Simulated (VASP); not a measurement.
# C: band gap with a hybrid functional, by functional

C, Fd-3m (no. 227), 2 atoms in the cell.

| Functional | Gap, path and mesh (eV) | Direct gap, path and mesh (eV) | Gap on the mesh (eV) | Direct gap at Γ (eV) | Time (s) |
|---|---|---|---|---|---|
| PBE and SCAN mixed hybrid | 5.34 | 6.95 | 5.34 | 6.95 | 252 |
| B3PW91 (libxc) | 5.73 | 7.32 | 5.73 | 7.32 | 213 |
| O3LYP (libxc) | 5.05 | 6.58 | 5.05 | 6.58 | 229 |
| mPW1PW (libxc) | 6.08 | 7.73 | 6.08 | 7.73 | 204 |

## Input of the first row

INCAR.step1:
```
SYSTEM = C
ALGO = Normal
EDIFF = 1E-5
ENCUT = 450
GGA = PE
GGA_COMPAT = .FALSE.
ISIF = 2
ISMEAR = 0
KPAR = 4
LASPH = .TRUE.
LCHARG = .FALSE.
LREAL = .FALSE.
LWAVE = .TRUE.
NBANDS = 11
NELM = 150
PREC = Accurate
SIGMA = 0.02
```

INCAR.step2:
```
SYSTEM = C
AEXX = 0.15
AGGAX = 0.85
ALGO = Normal
AMGGAX = 0.85
EDIFF = 1E-6
ENCUT = 450
GGA_COMPAT = .FALSE.
HFRCUT = -1
ISIF = 2
ISMEAR = 0
ISTART = 1
KPAR = 4
LASPH = .TRUE.
LCHARG = .FALSE.
LHFCALC = .TRUE.
LMIXTAU = .TRUE.
LREAL = .FALSE.
LWAVE = .FALSE.
NBANDS = 11
NELM = 150
PREC = Accurate
PRECFOCK = Fast
SIGMA = 0.02
XC = PE SCAN
XC_C = 0.75 0.25
```

KPOINTS:
```
k-points
0
Gamma
  8 8 8
```

KPOINTS_OPT:
```
path GXWKGLUWLK,UX
6
line-mode
reciprocal
 0.0000000000  0.0000000000  0.0000000000  G
 0.5000000000  0.0000000000  0.5000000000  X

 0.5000000000  0.0000000000  0.5000000000  X
 0.5000000000  0.2500000000  0.7500000000  W

 0.5000000000  0.2500000000  0.7500000000  W
 0.3750000000  0.3750000000  0.7500000000  K

 0.3750000000  0.3750000000  0.7500000000  K
 0.0000000000  0.0000000000  0.0000000000  G

 0.0000000000  0.0000000000  0.0000000000  G
 0.5000000000  0.5000000000  0.5000000000  L

 0.5000000000  0.5000000000  0.5000000000  L
 0.6250000000  0.2500000000  0.6250000000  U

 0.6250000000  0.2500000000  0.6250000000  U
 0.5000000000  0.2500000000  0.7500000000  W

 0.5000000000  0.2500000000  0.7500000000  W
 0.5000000000  0.5000000000  0.5000000000  L

 0.5000000000  0.5000000000  0.5000000000  L
 0.3750000000  0.3750000000  0.7500000000  K

 0.6250000000  0.2500000000  0.6250000000  U
 0.5000000000  0.0000000000  0.5000000000  X
```

POSCAR:
```
C
1.0
    0.0000000000      1.7833700000      1.7833700000
    1.7833700000      0.0000000000      1.7833700000
    1.7833700000      1.7833700000      0.0000000000
C
2
Direct
    0.7500000000      0.7500000000      0.7500000000
    0.5000000000      0.5000000000      0.5000000000
```

Commands (each step's output is kept before the next begins):
```
cat potpaw_PBE.64/C/POTCAR > POTCAR
cp INCAR.step1 INCAR
mpirun -np 4 vasp_std > vasp.out
cp INCAR.step2 INCAR
mpirun -np 4 vasp_std > vasp.out
```

Changes of the last row against the first:
```
(step 2)
- XC = PE SCAN
- XC_C = 0.75 0.25
- AEXX = 0.15
- AGGAX = 0.85
- AMGGAX = 0.85
- LMIXTAU = True
+ GGA = LIBXC
+ LIBXC1 = HYB_GGA_XC_MPW1PW
+ AEXX = 0.25
```

VASP 6.6.1 took 252 s on 4 cores (Intel Xeon Platinum 8259CL @ 2.50GHz (Skylake/Cascade Lake)), a shared host.
